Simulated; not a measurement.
The elements of this relaxed trial crystal are hidden behind letters.

```
lattice vectors (Å)
   5.5441    0.0000    0.0000
   0.0000    5.5441    0.0000
   0.0000    0.0000    5.5441
fractional positions
X 0.0000 0.5000 0.5000
X 0.0000 0.0000 0.0000
X 0.5000 0.5000 0.0000
X 0.5000 0.0000 0.5000
Z 0.8916 0.1084 0.6084
Z 0.1084 0.8916 0.3916
Z 0.6084 0.6084 0.6084
Z 0.3916 0.3916 0.3916
Z 0.6084 0.8916 0.1084
Z 0.3916 0.1084 0.8916
Z 0.1084 0.6084 0.8916
Z 0.8916 0.3916 0.1084
```

Theory: DFT PBE, scalar-relativistic, plane waves, PAW. The final run on the 12-atom cell used 420 eV, a Γ-centred 6×6×6 mesh, 0.02 eV smearing and no spin polarisation.

- Space group: Pa-3 (No. 205)
- Conventional cell: a = 5.544 Å
- Volume per atom: 14.20 Å³
- Density: 2.85 g/cm³
- Formation energy: −0.412 eV/atom
- Gap on the 6×6×6 mesh of the 12-atom cell: 1.48 eV

Energies are uncorrected and count from the elements' standard states at the same level.

Question: X is an s-block element of period 2 and Z is a p-block element of period 3. Which elements are they?

Answer: X = Be, Z = S, so the formula is BeS2, here in the pyrite type. Density times volume gives a mean mass of 2.85 × 14.20/1.6605 = 24.4 u per atom, and this set has 24.4 u. Among the elements that the hints allow, noble gases aside, only these give it. Be is surrounded by 6 S at 2.33 Å; around S lie 1 S at 2.08 Å and 3 Be at 2.33 Å.

Kohn–Sham gaps at this level usually fall short of measured ones. A structure relaxed within its symmetry needn't be a true minimum. Another cell of the same search, in P-42_1m, lies 175 meV/atom lower, so this cell isn't the stable form at this level.

Timing: 3 of the runs behind this (PBE cell relaxation; inputs of 6 to 12 atoms) took 18 to 80 s of wall time each, on one thread of Intel Xeon at 2.7 GHz. Launch command: `dft run input.yaml --threads 1 --pin off --max-ram 2560MiB --backend cpu --events-out ev --progress --plain --runs-dir out`. The hosts were shared, and the program was a development build.
